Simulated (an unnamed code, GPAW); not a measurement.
# Geometry or basis: what sets the conductance of H2 in line between two Rh chains, part 3 of 4

Aim: the conductance of H2 in line between two Rh chains after relaxation, and whether geometry, basis or functional moves it most.

GPAW 26.7.0 and the unnamed code; unnamed-code plane waves; relaxation of the junction with the lead ends held; PAW set soft_1 (the session's first sound run).

So far, transmission at the Fermi level (one spin): step 3 (plane waves, PBE) 0.993. Also open channels of the lead at the Fermi level (one spin): step 3 4.

## 4. Double-zeta polarised basis

Localised orbitals split the wire into layers that couple to their neighbours alone, which is what the Green's function method needs; double zeta with polarisation is the usual level for numbers.

This step: GPAW LCAO, PAW setups; Landauer transmission from Green's functions with principal layers (ASE), zero bias (GPAW 26.7.0).

run.py

```python
import json
import numpy as np
from ase import Atoms
from ase.transport.calculators import TransportCalculator
from gpaw import GPAW, FermiDirac
from gpaw.lcao.tools import get_lcao_hamiltonian
from scipy.linalg import eigh

# The junction with lead layers at both ends, along the third cell vector
device = Atoms(
    ['Rh', 'Rh', 'Rh', 'Rh', 'Rh', 'Rh', 'Rh', 'Rh', 'H', 'H', 'Rh', 'Rh', 'Rh', 'Rh', 'Rh', 'Rh', 'Rh', 'Rh'],
    positions=[
        [4.50000, 4.50000, 1.15000],
        [4.50000, 4.50000, 3.45000],
        [4.50000, 4.50000, 5.75000],
        [4.50000, 4.50000, 8.05000],
        [4.50000, 4.50000, 10.35000],
        [4.50000, 4.50000, 12.65000],
        [4.61012, 4.27927, 14.87287],
        [4.37726, 5.07983, 17.00799],
        [4.65734, 4.31793, 18.60300],
        [4.75277, 4.49511, 19.56251],
        [3.96921, 4.26631, 21.14551],
        [4.74625, 4.55320, 23.28341],
        [4.50000, 4.50000, 25.50560],
        [4.50000, 4.50000, 27.80560],
        [4.50000, 4.50000, 30.10560],
        [4.50000, 4.50000, 32.40560],
        [4.50000, 4.50000, 34.70560],
        [4.50000, 4.50000, 37.00560]],
    cell=[[9.0, 0.0, 0.0], [0.0, 9.0, 0.0], [0.0, 0.0, 38.1556]],
    pbc=True)

# One principal layer of the lead: the first 5 atoms of the device
lead = Atoms(
    ['Rh', 'Rh', 'Rh', 'Rh', 'Rh'],
    positions=[
        [4.50000, 4.50000, 1.15000],
        [4.50000, 4.50000, 3.45000],
        [4.50000, 4.50000, 5.75000],
        [4.50000, 4.50000, 8.05000],
        [4.50000, 4.50000, 10.35000]],
    cell=[[9.0, 0.0, 0.0], [0.0, 9.0, 0.0], [0.0, 0.0, 11.5]],
    pbc=True)

settings = dict(mode='lcao', basis='dzp', xc='PBE', h=0.2,
                occupations=FermiDirac(0.1), maxiter=250,
                mixer=dict(beta=0.1, nmaxold=8, weight=100.0),
                convergence=dict(density=0.0001))
energies = np.arange(-2, 2 + 1e-9, 0.025)
eta = 0.0001
n1, n2 = 1, 1
# k and -k transmit alike, so half of the mesh across the current serves
mesh = [(i, j) for i in range(n1) for j in range(n2) if (i, j) <= (-i % n1, -j % n2)]
weights = np.array([1 if (i, j) == (-i % n1, -j % n2) else 2 for i, j in mesh]) / (n1 * n2)


def ground_state(atoms, size, txt):
    atoms.calc = GPAW(kpts={'size': size, 'gamma': True}, symmetry={'tolerance': 1e-3}, txt=txt, **settings)
    atoms.get_potential_energy()
    return atoms.calc.get_fermi_level()


def blocks(atoms, fermi, points, nz, cells):
    """H - E_F S and S between cell 0 and the cells above it, at each point across the current."""
    kz = np.arange(nz) / nz
    calc = atoms.calc.fixed_density(kpts=[(*k, z) for k in points for z in kz], symmetry='off', txt=None)
    H, S = get_lcao_hamiltonian(calc)
    H = (H - fermi * S).reshape(len(H), len(points), nz, *S.shape[1:])
    S = S.reshape(H.shape[1:])
    phases = [np.exp(-2j * np.pi * kz * R) / nz for R in cells]
    return [(np.einsum('skzij,z->ksij', H, p), np.einsum('kzij,z->kij', S, p)) for p in phases]


def pair(a, b):
    return np.block([[a, b], [b.T.conj(), a]])


def count_channels(h, s, cells, nk=240):
    """Half the number of times that the lead's bands cross each energy, unfolded to its shortest repeat."""
    b = len(h) // cells
    bands = []
    for k in (np.arange(nk + 1) + 0.5) / nk:
        hk, sk = h[:b, :b].copy(), s[:b, :b].copy()
        for R in range(1, cells):
            phase, block = np.exp(2j * np.pi * k * R), slice(R * b, (R + 1) * b)
            hk += h[:b, block] * phase + (h[:b, block] * phase).T.conj()
            sk += s[:b, block] * phase + (s[:b, block] * phase).T.conj()
        w, u = eigh(sk)
        x = u[:, w > 1e-5] / w[w > 1e-5]**0.5  # drop near-dependent combinations
        bands.append(np.r_[eigh(x.T.conj() @ hk @ x, eigvals_only=True), [1e9] * (w <= 1e-5).sum()])
    below = np.array(bands)[:, :, None] < energies
    return (below[1:] != below[:-1]).sum((0, 1)) / 2


fermi_lead = ground_state(lead, (1, 1, 10), 'lead.txt')
fermi_device = ground_state(device, (1, 1, 2), 'device.txt')
T, channels, eigen, tail, misfit, shifts = [], [], [], 0.0, 0.0, []
for first in range(0, len(mesh), 342):
    points = [(i / n1, j / n2) for i, j in mesh[first:first + 342]]
    (H0k, S0k), (H1k, S1k), (H2k, _) = blocks(lead, fermi_lead, points, 5, range(3))
    [(Hk, Sk)] = blocks(device, fermi_device, points, 2, [0])
    tail = max(tail, abs(H2k).max())
    for H0, S0, H1, S1, H, S in zip(H0k, S0k, H1k, S1k, Hk, Sk):
        n = len(S0)
        # Shift the lead onto the potential of the device's first layer
        shift = ((H[:, 0, 0] - H0[:, 0, 0]) / S0[0, 0]).real.mean()
        shifts.append(shift)
        misfit = max(misfit, abs(H[:, :n, :n] - H0 - shift * S0).max())
        Tk, Ck, Ek = [], [], []
        for s in range(len(H)):
            t = s % len(H0)  # a lead without moments serves both spins
            h1, s1 = pair(H0[t] + shift * S0, H1[t] + shift * S1), pair(S0, S1)
            leads = dict(h1=h1, s1=s1, energies=energies, eta=eta, eta1=eta, eta2=eta)
            calc = TransportCalculator(h=H[s], s=S, eigenchannels=3, **leads)
            Tk.append(calc.get_transmission())
            Ek.append(np.sort(calc.eigenchannels_ne, axis=0)[::-1])
            Ck.append(count_channels(h1, s1, 10))
        T.append(Tk)
        channels.append(Ck)
        eigen.append(Ek)
T, channels = np.array(T), np.array(channels)
mean, open_channels = np.einsum('kse,k->se', T, weights), np.einsum('kse,k->se', channels, weights)

print(f'basis functions: device {len(S)}, principal layer {n}')
print(f'Fermi level: lead {fermi_lead:.4f} eV, device {fermi_device:.4f} eV; lead shifted by {np.mean(shifts):.4f} eV')
print(f'largest coupling past the next layer {tail:.2e} eV, largest misfit of the first layer {misfit:.3f} eV')
print('  E-E_F (eV)   ' + 'T (one spin)  channels')
for e, t, c in zip(energies, mean.T, open_channels.T):
    print(f'{e:10.3f}  ', *[f'{x:11.4e}' for x in t], *[f'{x:9.4f}' for x in c])

kT = 8.617333e-5 * 300
fine = np.linspace(energies[0], energies[-1], 4001)
both = np.exp(np.interp(fine, energies, np.log(np.maximum(mean.sum(0) * 2 / len(mean), 1e-30))))
fermi = lambda mu: 1 / (1 + np.exp(np.clip((fine - mu) / kT, -200, 200)))
slope = fermi(0) * (1 - fermi(0)) / kT
G = np.trapezoid(both * slope, fine) / 2
seebeck = -np.trapezoid(both * slope * fine, fine) / (2 * G * 300) * 1e6
print(f'conductance at 300 K: {G:.5g} G0 a cell; thermopower {seebeck:.4g} uV/K')
bias = [0.1, 0.2, 0.5, 1.0, 1.5, 2.0]
current = [38.74 * np.trapezoid(both * (fermi(V / 2) - fermi(-V / 2)), fine) for V in bias]
for V, I in zip(bias, current):
    print(f'current from the zero-bias T(E) at {V} V: {I:.5g} uA')
zero = abs(energies).argmin()
json.dump(dict(energies=energies.tolist(), T=mean.tolist(), channels=open_channels.tolist(), G=G, seebeck=seebeck,
               bias=bias, current=current, tail=tail, misfit=misfit, shift=np.mean(shifts), n_device=len(S), n_lead=n,
               fermi=[fermi_lead, fermi_device], energy=device.get_potential_energy(),
               moments=device.get_magnetic_moments().tolist(), mesh=mesh, weights=weights.tolist(),
               T_k=T[:, :, zero].tolist(), eigen=np.array(eigen[0]).tolist()), open('result.json', 'w'))
```

On the command line:

```
$ OMP_NUM_THREADS=1 OPENBLAS_NUM_THREADS=1 python run.py
```

Log:

```text
basis functions: device 442, principal layer 135
Fermi level: lead -3.7264 eV, device -3.6655 eV; lead shifted by -0.0021 eV
largest coupling past the next layer 2.07e-04 eV, largest misfit of the first layer 0.106 eV
  E-E_F (eV)   T (one spin)  [channel counts left out]
    -2.000    8.8557e-01
    -1.975    8.9331e-01
    -1.950    8.9996e-01
    -1.925    9.0561e-01
    -1.900    9.1034e-01
    -1.875    9.1422e-01
    -1.850    9.1730e-01
    -1.825    9.1964e-01
    -1.800    9.2128e-01
    -1.775    9.2225e-01
    -1.750    9.2258e-01
    -1.725    9.2226e-01
    -1.700    9.2131e-01
    -1.675    9.1971e-01
    -1.650    9.1744e-01
    -1.625    9.1447e-01
[...]
1.825    9.4492e-01
     1.850    9.4340e-01
     1.875    9.4164e-01
     1.900    9.3962e-01
     1.925    9.3730e-01
     1.950    9.3466e-01
     1.975    9.3164e-01
     2.000    9.2820e-01
conductance at 300 K: 1.0222 G0 a cell; thermopower 5.423 uV/K
current from the zero-bias T(E) at 0.1 V: 7.9009 uA
current from the zero-bias T(E) at 0.2 V: 15.709 uA
current from the zero-bias T(E) at 0.5 V: 38.125 uA
current from the zero-bias T(E) at 1.0 V: 73.802 uA
current from the zero-bias T(E) at 1.5 V: 111.37 uA
current from the zero-bias T(E) at 2.0 V: 149.81 uA
```

Numbers from this step:

| Quantity | Value |
| --- | --- |
| conductance | 1.022 G₀ |
| largest coupling past the next principal layer | 2.07e-4 eV |
| largest misfit of the first principal layer | 0.1065 eV |
| shift that aligns the lead | -0.002057 eV |
| basis functions of the junction | 442 |
| basis functions of a principal layer | 135 |
| transmission at the Fermi level (one spin) | 1.029 |

One spin. Table of transmission, zone mean by energy, zero at the Fermi level:

```csv
energy (eV),"transmission, zone mean"
-2.000,0.886
-1.900,0.910
-1.800,0.921
-1.750,0.923
-1.700,0.921
-1.600,0.911
-1.500,0.887
-1.400,0.842
-1.300,0.749
-1.200,0.483
-1.100,1.01
-1.000,1.02
-0.950,1.06
-0.900,1.02
-0.800,1.02
-0.700,1.01
-0.600,0.963
-0.500,0.912
-0.400,0.895
-0.300,0.872
-0.200,0.969
-0.100,1.06
-0.075,1.07
0.000,1.03
0.100,0.941
0.200,0.934
0.300,0.941
0.400,0.948
0.500,0.954
0.600,0.963
0.700,0.976
0.800,0.988
0.900,0.978
1.000,0.899
1.100,0.938
1.200,0.945
1.300,0.948
1.400,0.947
1.500,0.951
1.600,0.951
1.700,0.950
1.800,0.946
1.900,0.940
2.000,0.928
```

Not self-consistent under bias; the bias window is split evenly. The current through one cell, from the zero-bias transmission by bias:

```csv
bias (V),"current through one cell, from the zero-bias transmission (μA)"
0.100,7.90
0.200,15.7
0.500,38.1
1.000,73.8
1.500,111
2.000,150
```

Table of transmission of the three most open eigenchannels by energy, zero at the Fermi level:

```csv
energy (eV),channel 1,channel 2,channel 3
-2.000,0.878,0.00447,0.00295
-1.900,0.902,0.00516,0.00353
-1.800,0.912,0.00571,0.00405
-1.700,0.911,0.00612,0.00451
-1.600,0.899,0.00638,0.00489
-1.500,0.875,0.00646,0.00518
-1.400,0.830,0.00633,0.00534
-1.300,0.738,0.00587,0.00526
-1.200,0.474,0.00466,0.00450
-1.100,0.987,0.0116,0.00744
-1.000,0.995,0.0138,0.00800
-0.900,0.994,0.0145,0.00880
-0.800,0.997,0.0153,0.00962
-0.700,0.977,0.0180,0.0114
-0.600,0.923,0.0219,0.0136
-0.500,0.863,0.0271,0.0163
-0.400,0.836,0.0330,0.0199
-0.300,0.793,0.0417,0.0285
-0.200,0.868,0.0464,0.0391
-0.100,0.969,0.0394,0.0317
0.000,0.969,0.0235,0.0186
0.100,0.899,0.0175,0.0137
0.200,0.900,0.0158,0.0111
0.300,0.913,0.0145,0.00921
0.400,0.924,0.0131,0.00762
0.500,0.934,0.0118,0.00632
0.600,0.946,0.0105,0.00524
0.700,0.962,0.00910,0.00422
0.800,0.978,0.00683,0.00302
0.900,0.978,1.9e-4,1.0e-4
1.000,0.899,1.5e-4,3.3e-5
1.100,0.938,6.0e-7,1.6e-11
1.200,0.945,6.1e-7,0
1.300,0.948,6.1e-7,0
1.400,0.947,6.2e-7,0
1.500,0.951,6.2e-7,0
1.600,0.951,6.3e-7,0
1.700,0.950,6.3e-7,0
1.800,0.946,6.3e-7,0
1.900,0.940,6.4e-7,0
2.000,0.928,6.4e-7,0
```

At the Fermi level T is 1.03 against 0.993 in plane waves. Couplings past the next layer reach 2.1e-4 eV, small enough to drop; the matrix elements of the cell's first layer differ from the bulk lead's by up to 0.11 eV. That layer keeps its own values in the calculation, and only beyond it is the lead taken as perfect. The Fermi levels of lead and junction count from different zeros of potential, one for each periodic cell; with both set to zero, the small remaining shift is what aligns them. By hand: G = 1.022 × 77.48 μS = 79.2 μS, a resistance of 12.6 kΩ; at 0.1 V a linear junction would pass 7.92 μA, and the integral over the bias window gives 7.90 μA.

## 5. Single-zeta polarised basis

One radial function a shell plus polarisation makes the matrices smaller; the question is what that costs.

Edit run.py of step 4 so:

```diff
@@ -45,3 +45,3 @@
 
-settings = dict(mode='lcao', basis='dzp', xc='PBE', h=0.2,
+settings = dict(mode='lcao', basis='szp(dzp)', xc='PBE', h=0.2,
                 occupations=FermiDirac(0.1), maxiter=250,
```

Log:

```text
basis functions: device 248, principal layer 75
Fermi level: lead -3.6290 eV, device -3.5768 eV; lead shifted by -0.0022 eV
largest coupling past the next layer 2.08e-04 eV, largest misfit of the first layer 0.115 eV
  E-E_F (eV)   T (one spin)  [channel counts left out]
    -2.000    9.2369e-01
    -1.975    9.3009e-01
    -1.950    9.3554e-01
[...]
1.975    9.3203e-01
     2.000    9.2835e-01
conductance at 300 K: 1.0057 G0 a cell; thermopower 5.52 uV/K
current from the zero-bias T(E) at 0.1 V: 7.7756 uA
current from the zero-bias T(E) at 0.2 V: 15.47 uA
current from the zero-bias T(E) at 0.5 V: 37.572 uA
current from the zero-bias T(E) at 1.0 V: 72.338 uA
current from the zero-bias T(E) at 1.5 V: 109.17 uA
current from the zero-bias T(E) at 2.0 V: 147.22 uA
```

This step gave:

| Item | Value |
| --- | --- |
| conductance | 1.006 G₀ |
| largest coupling past the next principal layer | 2.08e-4 eV |
| largest misfit of the first principal layer | 0.1151 eV |
| shift that aligns the lead | -0.002220 eV |
| basis functions of the junction | 248 |
| basis functions of a principal layer | 75 |
| transmission at the Fermi level (one spin) | 1.011 |

One spin. Transmission, zone mean against energy, zero at the Fermi level:

```csv
energy (eV),"transmission, zone mean"
-2.000,0.924
-1.800,0.953
-1.750,0.954
-1.600,0.947
-1.400,0.895
-1.200,0.625
-1.000,1.01
-0.875,1.02
-0.800,1.01
-0.600,0.913
-0.400,0.836
-0.200,0.947
-0.050,1.05
0.000,1.01
0.200,0.931
0.400,0.954
0.600,0.971
0.800,0.992
1.000,0.896
1.200,0.946
1.400,0.951
1.600,0.953
1.800,0.948
2.000,0.928
```

The conductance, 1.01 G₀, lies 1.6 % below that of the dzp run.

## 6. Minimal basis

One function for each valence shell of the setup, as for a first survey of a large system.

Edit run.py of step 5 so:

```diff
@@ -45,3 +45,3 @@
 
-settings = dict(mode='lcao', basis='szp(dzp)', xc='PBE', h=0.2,
+settings = dict(mode='lcao', basis='sz(dzp)', xc='PBE', h=0.2,
                 occupations=FermiDirac(0.1), maxiter=250,
```

Log:

```text
basis functions: device 194, principal layer 60
Fermi level: lead -3.6415 eV, device -3.5817 eV; lead shifted by -0.0021 eV
largest coupling past the next layer 2.07e-04 eV, largest misfit of the first layer 0.088 eV
  E-E_F (eV)   T (one spin)  channels
    -2.000    9.3965e-01    1.0000
    -1.975    9.4458e-01    1.0000
    -1.950    9.4878e-01    3.0000
[...]
1.975    9.3163e-01    1.0000
     2.000    9.2751e-01    1.0000
conductance at 300 K: 1.0066 G0 a cell; thermopower 3.902 uV/K
current from the zero-bias T(E) at 0.1 V: 7.7805 uA
current from the zero-bias T(E) at 0.2 V: 15.469 uA
current from the zero-bias T(E) at 0.5 V: 37.318 uA
current from the zero-bias T(E) at 1.0 V: 71.139 uA
current from the zero-bias T(E) at 1.5 V: 107.7 uA
current from the zero-bias T(E) at 2.0 V: 145.59 uA
```

Numbers from this step:

```yaml
conductance: 1.007 G₀
largest_coupling_past_the_next_principal_layer: 2.07e-4 eV
largest_misfit_of_the_first_principal_layer: 0.08840 eV
shift_that_aligns_the_lead: -0.002084 eV
basis_functions_of_the_junction: 194
basis_functions_of_a_principal_layer: 60
transmission_at_the_fermi_level_one_spin: 1.015
```

The conductance, 1.01 G₀, lies 1.5 % below that of the dzp run.

## 7. LDA in the dzp basis: xc = "LDA"

Back in the dzp basis, the functional changes from PBE to LDA, to set the spread between functionals beside that between bases.

Edit run.py of step 6 so:

```diff
@@ -45,3 +45,3 @@
 
-settings = dict(mode='lcao', basis='sz(dzp)', xc='PBE', h=0.2,
+settings = dict(mode='lcao', basis='dzp', xc='LDA', h=0.2,
                 occupations=FermiDirac(0.1), maxiter=250,
```

Log:

```text
basis functions: device 442, principal layer 135
Fermi level: lead -4.0648 eV, device -4.0003 eV; lead shifted by -0.0013 eV
largest coupling past the next layer 2.18e-04 eV, largest misfit of the first layer 0.108 eV
  E-E_F (eV)   T (one spin)  [channel counts left out]
    -2.000    8.9526e-01
    -1.975    9.0228e-01
    -1.950    9.0830e-01
[...]
1.975    9.4823e-01
     2.000    9.4519e-01
conductance at 300 K: 1.0362 G0 a cell; thermopower 5.481 uV/K
current from the zero-bias T(E) at 0.1 V: 8.0072 uA
current from the zero-bias T(E) at 0.2 V: 15.913 uA
current from the zero-bias T(E) at 0.5 V: 38.663 uA
current from the zero-bias T(E) at 1.0 V: 75.033 uA
current from the zero-bias T(E) at 1.5 V: 112.99 uA
current from the zero-bias T(E) at 2.0 V: 151.56 uA
```

This step gave:

- conductance: 1.036 G₀
- largest coupling past the next principal layer: 2.18e-4 eV
- largest misfit of the first principal layer: 0.1078 eV
- shift that aligns the lead: -0.001258 eV
- basis functions of the junction: 442
- basis functions of a principal layer: 135
- transmission at the Fermi level (one spin): 1.047

One spin. Table of transmission, zone mean by energy, zero at the Fermi level:

```csv
energy (eV),"transmission, zone mean"
-2.000,0.895
-1.900,0.918
-1.800,0.927
-1.750,0.928
-1.700,0.927
-1.600,0.915
-1.500,0.891
-1.400,0.845
-1.300,0.754
-1.200,0.497
-1.100,1.01
-1.000,1.08
-0.900,1.01
-0.800,1.03
-0.700,1.02
-0.600,0.979
-0.500,0.936
-0.400,0.923
-0.300,0.912
-0.200,0.992
-0.100,1.07
-0.050,1.08
0.000,1.05
0.100,0.950
0.200,0.940
0.300,0.946
0.400,0.953
0.500,0.960
0.600,0.970
0.700,0.983
0.800,0.994
0.900,0.986
1.000,0.914
1.100,0.950
1.200,0.961
1.300,0.965
1.400,0.966
1.500,0.967
1.600,0.967
1.700,0.965
1.800,0.962
1.900,0.955
2.000,0.945
```

The conductance, 1.04 G₀, lies 1.4 % above that of the dzp run.

[end of part 3 of 4]

[Logs are printed without paths, hosts, clocks, repeated set-up lines and the standing remarks that a program may print on its own settings, such as how far it seeks lower states.]

[Hosts, paths, dates, database ids (printed as entryN), source tags and the programs' standing remarks are cut or masked in the printed files.]
